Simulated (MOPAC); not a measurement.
# AlN at PM7: moving one setting at a time

Aim: start from a run with usual settings and see what each changed setting does to the results.

Program: MOPAC 23.2.5. Level of theory: PM7, atoms fixed, no spin polarisation. These are calculated values, not measurements.

### Step 1. The starting structure

Symmetry: P6_3mc, No. 186, hexagonal system. The conventional cell has a = 3.107 Å, b = 3.107 Å, c = 4.979 Å, α = 90.00°, β = 90.00°, γ = 120.00°. Al (site symmetry 3m) is surrounded by 4 N at 1.89 to 1.90 Å. N (site symmetry 3m) has 4 Al at 1.89 to 1.90 Å as nearest neighbours.

Structure file:

```cif
data_structure
_symmetry_space_group_name_H-M 'P 1'
_symmetry_Int_Tables_number 1
_cell_length_a 3.1067
_cell_length_b 3.1067
_cell_length_c 4.9786
_cell_angle_alpha 90.000
_cell_angle_beta 90.000
_cell_angle_gamma 120.000
_cell_volume 41.61
loop_
_atom_site_label
_atom_site_type_symbol
_atom_site_fract_x
_atom_site_fract_y
_atom_site_fract_z
_atom_site_occupancy
Al1 Al 0.33333 0.66667 0.99670 1
Al2 Al 0.66667 0.33333 0.49670 1
N1 N 0.33333 0.66667 0.37830 1
N2 N 0.66667 0.33333 0.87830 1
```

The structure type (wurtzite) is imposed and need not be the compound's stable one.

### Step 2. The reference run

The gap of PM6 and PM7 is a difference of Hartree-Fock-like orbital energies, with no screening; it often comes out too large, and it hangs on the parameters.

run.mop reads:

```
PM7 1SCF GRADIENTS AUX(PRECISION=6) THREADS=1
crystal as a cluster of 4x4x2 conventional cells

Al -0.000000 1 1.793650 1 9.940776 1
Al 1.553347 1 0.896825 1 2.472889 1
N -0.000000 1 1.793650 1 1.883379 1
N 1.553347 1 0.896825 1 4.372674 1
Al -0.000000 1 1.793650 1 4.962185 1
Al 1.553347 1 0.896825 1 7.451481 1
N -0.000000 1 1.793650 1 6.861970 1
N 1.553347 1 0.896825 1 9.351266 1
Al -1.553347 1 4.484126 1 9.940776 1
Al -0.000000 1 3.587301 1 2.472889 1
N -1.553347 1 4.484126 1 1.883379 1
N -0.000000 1 3.587301 1 4.372674 1
Al -1.553347 1 4.484126 1 4.962185 1
Al -0.000000 1 3.587301 1 7.451481 1
N -1.553347 1 4.484126 1 6.861970 1
N -0.000000 1 3.587301 1 9.351266 1
Al -3.106694 1 7.174602 1 9.940776 1
Al -1.553347 1 6.277777 1 2.472889 1
N -3.106694 1 7.174602 1 1.883379 1
N -1.553347 1 6.277777 1 4.372674 1
Al -3.106694 1 7.174602 1 4.962185 1
Al -1.553347 1 6.277777 1 7.451481 1
N -3.106694 1 7.174602 1 6.861970 1
N -1.553347 1 6.277777 1 9.351266 1
Al -4.660041 1 9.865078 1 9.940776 1
Al -3.106694 1 8.968252 1 2.472889 1
N -4.660041 1 9.865078 1 1.883379 1
N -3.106694 1 8.968252 1 4.372674 1
Al -4.660041 1 9.865078 1 4.962185 1
Al -3.106694 1 8.968252 1 7.451481 1
N -4.660041 1 9.865078 1 6.861970 1
N -3.106694 1 8.968252 1 9.351266 1
Al 3.106694 1 1.793650 1 9.940776 1
Al 4.660041 1 0.896825 1 2.472889 1
N 3.106694 1 1.793650 1 1.883379 1
N 4.660041 1 0.896825 1 4.372674 1
Al 3.106694 1 1.793650 1 4.962185 1
Al 4.660041 1 0.896825 1 7.451481 1
N 3.106694 1 1.793650 1 6.861970 1
N 4.660041 1 0.896825 1 9.351266 1
Al 1.553347 1 4.484126 1 9.940776 1
Al 3.106694 1 3.587301 1 2.472889 1
N 1.553347 1 4.484126 1 1.883379 1
N 3.106694 1 3.587301 1 4.372674 1
Al 1.553347 1 4.484126 1 4.962185 1
Al 3.106694 1 3.587301 1 7.451481 1
N 1.553347 1 4.484126 1 6.861970 1
N 3.106694 1 3.587301 1 9.351266 1
Al -0.000000 1 7.174602 1 9.940776 1
Al 1.553347 1 6.277777 1 2.472889 1
N -0.000000 1 7.174602 1 1.883379 1
N 1.553347 1 6.277777 1 4.372674 1
Al -0.000000 1 7.174602 1 4.962185 1
Al 1.553347 1 6.277777 1 7.451481 1
N -0.000000 1 7.174602 1 6.861970 1
N 1.553347 1 6.277777 1 9.351266 1
Al -1.553347 1 9.865078 1 9.940776 1
Al -0.000000 1 8.968252 1 2.472889 1
N -1.553347 1 9.865078 1 1.883379 1
N -0.000000 1 8.968252 1 4.372674 1
Al -1.553347 1 9.865078 1 4.962185 1
Al -0.000000 1 8.968252 1 7.451481 1
N -1.553347 1 9.865078 1 6.861970 1
N -0.000000 1 8.968252 1 9.351266 1
Al 6.213388 1 1.793650 1 9.940776 1
Al 7.766734 1 0.896825 1 2.472889 1
N 6.213388 1 1.793650 1 1.883379 1
N 7.766734 1 0.896825 1 4.372674 1
Al 6.213388 1 1.793650 1 4.962185 1
Al 7.766734 1 0.896825 1 7.451481 1
N 6.213388 1 1.793650 1 6.861970 1
N 7.766734 1 0.896825 1 9.351266 1
Al 4.660041 1 4.484126 1 9.940776 1
Al 6.213388 1 3.587301 1 2.472889 1
N 4.660041 1 4.484126 1 1.883379 1
N 6.213388 1 3.587301 1 4.372674 1
Al 4.660041 1 4.484126 1 4.962185 1
Al 6.213388 1 3.587301 1 7.451481 1
N 4.660041 1 4.484126 1 6.861970 1
N 6.213388 1 3.587301 1 9.351266 1
Al 3.106694 1 7.174602 1 9.940776 1
Al 4.660041 1 6.277777 1 2.472889 1
N 3.106694 1 7.174602 1 1.883379 1
N 4.660041 1 6.277777 1 4.372674 1
Al 3.106694 1 7.174602 1 4.962185 1
Al 4.660041 1 6.277777 1 7.451481 1
N 3.106694 1 7.174602 1 6.861970 1
N 4.660041 1 6.277777 1 9.351266 1
Al 1.553347 1 9.865078 1 9.940776 1
Al 3.106694 1 8.968252 1 2.472889 1
N 1.553347 1 9.865078 1 1.883379 1
N 3.106694 1 8.968252 1 4.372674 1
Al 1.553347 1 9.865078 1 4.962185 1
Al 3.106694 1 8.968252 1 7.451481 1
N 1.553347 1 9.865078 1 6.861970 1
N 3.106694 1 8.968252 1 9.351266 1
Al 9.320081 1 1.793650 1 9.940776 1
Al 10.873428 1 0.896825 1 2.472889 1
N 9.320081 1 1.793650 1 1.883379 1
N 10.873428 1 0.896825 1 4.372674 1
Al 9.320081 1 1.793650 1 4.962185 1
Al 10.873428 1 0.896825 1 7.451481 1
N 9.320081 1 1.793650 1 6.861970 1
N 10.873428 1 0.896825 1 9.351266 1
Al 7.766734 1 4.484126 1 9.940776 1
Al 9.320081 1 3.587301 1 2.472889 1
N 7.766734 1 4.484126 1 1.883379 1
N 9.320081 1 3.587301 1 4.372674 1
Al 7.766734 1 4.484126 1 4.962185 1
Al 9.320081 1 3.587301 1 7.451481 1
N 7.766734 1 4.484126 1 6.861970 1
N 9.320081 1 3.587301 1 9.351266 1
Al 6.213388 1 7.174602 1 9.940776 1
Al 7.766734 1 6.277777 1 2.472889 1
N 6.213388 1 7.174602 1 1.883379 1
N 7.766734 1 6.277777 1 4.372674 1
Al 6.213388 1 7.174602 1 4.962185 1
Al 7.766734 1 6.277777 1 7.451481 1
N 6.213388 1 7.174602 1 6.861970 1
N 7.766734 1 6.277777 1 9.351266 1
Al 4.660041 1 9.865078 1 9.940776 1
Al 6.213388 1 8.968252 1 2.472889 1
N 4.660041 1 9.865078 1 1.883379 1
N 6.213388 1 8.968252 1 4.372674 1
Al 4.660041 1 9.865078 1 4.962185 1
Al 6.213388 1 8.968252 1 7.451481 1
N 4.660041 1 9.865078 1 6.861970 1
N 6.213388 1 8.968252 1 9.351266 1
Tv 12.426775 1 0.000000 1 0.000000 1
Tv -6.213388 1 10.761903 1 0.000000 1
Tv 0.000000 1 0.000000 1 9.957183 1
```

Run with:

```bash
$ mopac run.mop
```

The program printed (excerpt; [...] marks lines left out):

```text
[...]
          CARTESIAN COORDINATES
    NO.       ATOM           X           Y           Z
     1        Al         -0.0000      1.7936      9.9408
     2        Al          1.5533      0.8968      2.4729
     3         N         -0.0000      1.7936      1.8834
     4         N          1.5533      0.8968      4.3727
     5        Al         -0.0000      1.7936      4.9622
     6        Al          1.5533      0.8968      7.4515
     7         N         -0.0000      1.7936      6.8620
     8         N          1.5533      0.8968      9.3513
     9        Al         -1.5533      4.4841      9.9408
    10        Al         -0.0000      3.5873      2.4729
    11         N         -1.5533      4.4841      1.8834
[...]
           Empirical Formula: N64 Al64  =   128 atoms
[...]
     SCF FIELD WAS ACHIEVED
[...]
                                                       MOPAC v23.2.5 Linux
          FINAL HEAT OF FORMATION =      -1284.86701 KCAL/MOL =   -5375.88359 KJ/MOL
          H.o.F. per unit cell    =        -20.07605 KCAL, for 64 unit cells, unit cell = N1 Al1
          GRADIENT NORM           =       2595.61330          =       229.42197 PER ATOM
          IONIZATION POTENTIAL    =          6.439017 EV
          HOMO LUMO ENERGIES (EV) =         -6.439  3.275
          NO. OF FILLED LEVELS    =        256
          MOLECULAR WEIGHT        =       2623.2474         POINT GROUP:  Cs
          VOLUME OF UNIT CELL     =       1331.631 CUBIC ANGSTROMS
          DENSITY                 =          3.271 GRAMS/CC
                              A   =         12.427 ANGSTROMS
                              B   =         12.427 ANGSTROMS
                              C   =          9.957 ANGSTROMS
[...]
              NET ATOMIC CHARGES AND DIPOLE CONTRIBUTIONS
  ATOM NO.   TYPE          CHARGE      No. of ELECS.   s-Pop       p-Pop       d-Pop
    1         Al           0.351818        2.6482     0.24075     1.25518     1.15225
    2         Al           0.351747        2.6483     0.24076     1.25529     1.15221
    3          N          -0.351908        5.3519     1.42461     3.92730
    4          N          -0.351797        5.3518     1.42462     3.92718
    5         Al           0.351660        2.6483     0.24086     1.25531     1.15218
    6         Al           0.351750        2.6483     0.24086     1.25517     1.15222
    7          N          -0.351625        5.3516     1.42466     3.92696
    8          N          -0.351668        5.3517     1.42465     3.92702
    9         Al           0.351828        2.6482     0.24076     1.25516     1.15225
   10         Al           0.351747        2.6483     0.24076     1.25529     1.15221
   11          N          -0.351884        5.3519     1.42461     3.92727
   12          N          -0.351814        5.3518     1.42462     3.92719
[...]
 * JOB ENDED NORMALLY *
[...]
```

Wall time 41 s (1 thread of Arm Neoverse N1, shared host); peak memory 0.17 GiB.

Gap 9.71 eV. The 128 atoms of the cluster fold only a few k-points onto the zone centre, so gap and energy may not be converged in the cluster's size.

### Step 3. Change: method = PM3

Edit run.mop of step 2 so:

```diff
@@ -1,2 +1,2 @@
-PM7 1SCF GRADIENTS AUX(PRECISION=6) THREADS=1
+PM3 1SCF GRADIENTS AUX(PRECISION=6) THREADS=1
 crystal as a cluster of 4x4x2 conventional cells
```

Run with:

```bash
$ mopac run.mop
```

The program printed (excerpt; [...] marks lines left out):

```text
[...]
           Empirical Formula: N64 Al64  =   128 atoms
[...]
     SCF FIELD WAS ACHIEVED
[...]
                                                       MOPAC v23.2.5 Linux
          FINAL HEAT OF FORMATION =       1712.28500 KCAL/MOL =    7164.20044 KJ/MOL
          H.o.F. per unit cell    =         26.75445 KCAL, for 64 unit cells, unit cell = N1 Al1
          GRADIENT NORM           =       1214.23557          =       107.32428 PER ATOM
          IONIZATION POTENTIAL    =         10.012083 EV
          HOMO LUMO ENERGIES (EV) =        -10.012 -3.399
          NO. OF FILLED LEVELS    =        256
          MOLECULAR WEIGHT        =       2623.2474         POINT GROUP:  Cs
          VOLUME OF UNIT CELL     =       1331.631 CUBIC ANGSTROMS
          DENSITY                 =          3.271 GRAMS/CC
                              A   =         12.427 ANGSTROMS
                              B   =         12.427 ANGSTROMS
                              C   =          9.957 ANGSTROMS
[...]
              NET ATOMIC CHARGES AND DIPOLE CONTRIBUTIONS
  ATOM NO.   TYPE          CHARGE      No. of ELECS.   s-Pop       p-Pop
    1         Al           0.120952        2.8790     0.51050     2.36855
    2         Al           0.120928        2.8791     0.51044     2.36863
    3          N          -0.121099        5.1211     1.51244     3.60866
    4          N          -0.121044        5.1210     1.51245     3.60860
    5         Al           0.121153        2.8788     0.51073     2.36812
    6         Al           0.121056        2.8789     0.51058     2.36836
    7          N          -0.121120        5.1211     1.51239     3.60873
    8          N          -0.120893        5.1209     1.51250     3.60839
    9         Al           0.120922        2.8791     0.51043     2.36865
   10         Al           0.120981        2.8790     0.51051     2.36851
   11          N          -0.120984        5.1210     1.51248     3.60851
   12          N          -0.121115        5.1211     1.51241     3.60871
[...]
 * JOB ENDED NORMALLY *
[...]
```

Run time: 27 s. Hardware: 1 thread of Arm Neoverse N1, shared host; peak memory 0.049 GiB.

Totals of another method or basis aren't compared here.

### Step 4. Change: method = MNDOD

Edit run.mop of step 3 so:

```diff
@@ -1,2 +1,2 @@
-PM3 1SCF GRADIENTS AUX(PRECISION=6) THREADS=1
+MNDOD 1SCF GRADIENTS AUX(PRECISION=6) THREADS=1
 crystal as a cluster of 4x4x2 conventional cells
```

Run with:

```bash
$ mopac run.mop
```

The program printed (excerpt; [...] marks lines left out):

```text
[...]
           Empirical Formula: N64 Al64  =   128 atoms
[...]
     SCF FIELD WAS ACHIEVED
[...]
                                                       MOPAC v23.2.5 Linux
          FINAL HEAT OF FORMATION =      -4696.94360 KCAL/MOL =  -19652.01202 KJ/MOL
          H.o.F. per unit cell    =        -73.38974 KCAL, for 64 unit cells, unit cell = N1 Al1
          GRADIENT NORM           =       3094.30477          =       273.50049 PER ATOM
          IONIZATION POTENTIAL    =         12.985533 EV
          HOMO LUMO ENERGIES (EV) =        -12.986 -3.196
          NO. OF FILLED LEVELS    =        256
          MOLECULAR WEIGHT        =       2623.2474         POINT GROUP:  Cs
          VOLUME OF UNIT CELL     =       1331.631 CUBIC ANGSTROMS
          DENSITY                 =          3.271 GRAMS/CC
                              A   =         12.427 ANGSTROMS
                              B   =         12.427 ANGSTROMS
                              C   =          9.957 ANGSTROMS
[...]
              NET ATOMIC CHARGES AND DIPOLE CONTRIBUTIONS
  ATOM NO.   TYPE          CHARGE      No. of ELECS.   s-Pop       p-Pop       d-Pop
    1         Al           0.418947        2.5811     0.59326     1.39094     0.59686
    2         Al           0.419047        2.5810     0.59332     1.39085     0.59678
    3          N          -0.419094        5.4191     1.44119     3.97790
    4          N          -0.419126        5.4191     1.44126     3.97787
    5         Al           0.419003        2.5810     0.59331     1.39087     0.59682
    6         Al           0.419018        2.5810     0.59326     1.39086     0.59686
    7          N          -0.419177        5.4192     1.44119     3.97799
    8          N          -0.418775        5.4188     1.44123     3.97755
    9         Al           0.419004        2.5810     0.59327     1.39090     0.59684
   10         Al           0.419042        2.5810     0.59332     1.39086     0.59678
   11          N          -0.418966        5.4190     1.44123     3.97773
   12          N          -0.419229        5.4192     1.44123     3.97800
[...]
 * JOB ENDED NORMALLY *
[...]
```

It took 43 s on 1 thread of Arm Neoverse N1, shared host; peak memory 0.16 GiB.

Totals of another method or basis aren't compared here.

(Continued in part 2 of 2.)
